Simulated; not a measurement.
# BaC2 and its competing phases

Theory: DFT PBE, scalar-relativistic, plane waves, PAW. Settings: cutoff 420 eV, Γ-centred meshes spaced at most about 0.3 Å⁻¹, and about 0.25 Å⁻¹ or finer for metals (2π included), Gaussian smearing. No spin polarisation.

Energies over the elements count from the elements' standard structures at the same level, with no fitted energy shifts.

All energies are static (0 K, no zero-point motion). The reference form of C is held partly by dispersion forces, which this level lacks.

The competitors are the elements and 1 reference phase of this chemical system (from databases or known types: BaC6), relaxed at the same level; other known phases may be missing.

The candidate was reached from: a relaxed cell, shaken at random and relaxed again.

```cif
data_structure
_symmetry_space_group_name_H-M 'C2/m'
_symmetry_Int_Tables_number 12
_cell_length_a 8.0252
_cell_length_b 4.4090
_cell_length_c 5.2807
_cell_angle_alpha 90.000
_cell_angle_beta 130.397
_cell_angle_gamma 90.000
_cell_volume 142.30
loop_
_atom_site_label
_atom_site_type_symbol
_atom_site_symmetry_multiplicity
_atom_site_Wyckoff_symbol
_atom_site_fract_x
_atom_site_fract_y
_atom_site_fract_z
_atom_site_occupancy
Ba1 Ba 2 a 0.00000 0.00000 0.00000 1
C1 C 4 i 0.99728 0.50000 0.37783 1
```

Question: Where does it stand against these competitors?

Answer: Not stable. Its formation energy is 0.061 eV/atom. The lowest competing mixture at this composition is this:

```
phase         space group             source  share of atoms  ΔE_f (eV/atom)
   Ba                   -            element          0.2222         -0.0014
 BaC6  P6_3/mmc (No. 194)  Materials Project          0.7778          -0.100
```

The lowest database cell of Ba (-0.0014) lies slightly below the reference, hence the non-zero entry.

The mixture lies at -0.078 eV/atom, and the candidate lies 139 meV/atom above it. The candidate matches no cell in the subsets of the Crystallography Open Database and the Materials Project at hand. It is metastable at best. Whether it is a true minimum wasn't tested by phonons. It holds C–C pairs (shortest 1.26 Å).
